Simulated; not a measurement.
All numbers below come from an electronic-structure code, DFT PBE+D3(BJ), scalar-relativistic, plane waves, PAW. All cells share a 420 eV cutoff and Γ-centred k meshes spaced at most about 0.3 Å⁻¹ (about 0.25 or finer for metals, 2π included). No spin polarisation.

Each guess is relaxed in cell and atoms at zero pressure, on a coarse mesh first where it starts far from rest and then on a converged one. The steps can't lower the symmetry of the start, but it can rise. Energies are static (0 K, no zero-point motion).

Two unrelaxed guesses for PF₂:

Guess 1.

```
P F
1.0
     2.30312    0.00000    0.00000
    -1.15156    1.99456    0.00000
     0.00000    0.00000   12.53833
P F
1 2
Direct
  0.00000 0.00000 0.00000
  0.33333 0.66667 0.08949
  0.33333 0.66667 0.91051
```

Guess 2.

```
P F
1.0
     3.92535    0.00000    0.00000
    -1.96268    3.39946    0.00000
     0.00000    0.00000    2.83095
P F
1 2
Cartesian
  0.0000 0.0000 0.0000
  0.0000 2.2663 1.4155
  1.9627 1.1331 1.4155
```

Problem. Where do they end, and which end is lower?

Solution. Guess 1 ends lower, by 0.44 eV/atom. Guess 1: P-6m2 at 19.2 Å³/atom → P-6m2 at 12.9 Å³/atom; Guess 2: P6/mmm at 12.6 Å³/atom → P6/mmm at 10.5 Å³/atom. Counting F atoms around P (those within 1.25 times the shortest such distance or 1.15 times the sum of covalent radii; the shortest distance is added where it is long for a bond), the end of guess 1 has P 6 from 2.2 Å and the end of guess 2 has P 12 from 2.5 Å. The end of guess 2 holds P–P chains (shortest 2.41 Å); in the end of guess 1 the shortest P–P distance is 2.75 Å, near bonding range too. End of guess 1. Conventional cell: a = 2.753 Å, c = 5.892 Å. Around P lie 6 F at 2.18 Å and 6 P at 2.75 Å; F has 3 P at 2.18 Å. End of guess 2. Conventional cell: a = 3.878 Å, c = 2.413 Å. Around P lie 2 P at 2.41 Å and 12 F at 2.54 Å; F has 3 F at 2.24 Å, 2 F at 2.41 Å and 6 P at 2.54 Å (long contacts).

Ends held by symmetry can be saddle points. Neither end is the lowest form computed: that has space group P6/mmm (No. 191) and lies 172 meV/atom below the better end. In P-6m2, P6/mmm an odd number of electrons in the primitive cell allows no gap without spin; a larger cell or a magnetic state could open one. A magnetic state wasn't ruled out in cells without spin, among them P-6m2, P6/mmm. Some structure types and database cells were kept out of the candidates from the start, so a known form may be missing.
